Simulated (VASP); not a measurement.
# Fe: hyperfine tensors, by potentials

Fe, Im-3m (no. 229), 1 atom in the cell.

| Potentials | Contact coupling of Fe (MHz) | Time (s) |
|---|---|---|
| Fe | -36.3 | 35 |
| Fe_GW | -34.4 | 34 |
| Fe_sv_GW | -52.5 | 39 |
| Fe_sv | -53.0 | 34 |

Limits: rows 1, 2: these potentials hold the 3s shell of Fe in the core; contact fields depend strongly on where it sits; rows 3, 4: these potentials hold the 3s shell of Fe in the valence; contact fields depend strongly on where it sits.

## Input of the first row

INCAR:
```
ALGO = Normal ; EDIFF = 1E-7
ENCUT = 550 ; GGA = PE
ISMEAR = 1 ; ISPIN = 2
KPAR = 2 ; LASPH = T
LCHARG = F ; LHYPERFINE = T
LMAXMIX = 4 ; LORBIT = 11
LREAL = F ; LWAVE = F
MAGMOM = 3 ; NELM = 120
NGYROMAG = 1.3789 ; PREC = Accurate
SIGMA = 0.1
```

KPOINTS:
```
k-points
0
Gamma
  21 21 21
```

POSCAR:
```
Fe
1.0
   -1.4430000000      1.4430000000      1.4430000000
    1.4430000000     -1.4430000000      1.4430000000
    1.4430000000      1.4430000000     -1.4430000000
Fe
1
Direct
    0.0000000000      0.0000000000      0.0000000000
```

Commands:
```
cat potpaw_PBE.64/Fe/POTCAR > POTCAR
mpirun -np 2 vasp_std > vasp.out
```

Changes of the last row against the first:
```
- cat potpaw_PBE.64/Fe/POTCAR > POTCAR
+ cat potpaw_PBE.64/Fe_sv/POTCAR > POTCAR
```

VASP 6.6.1 took 35 s on 2 cores (Intel Xeon 6975P-C (Granite Rapids)), a shared host.
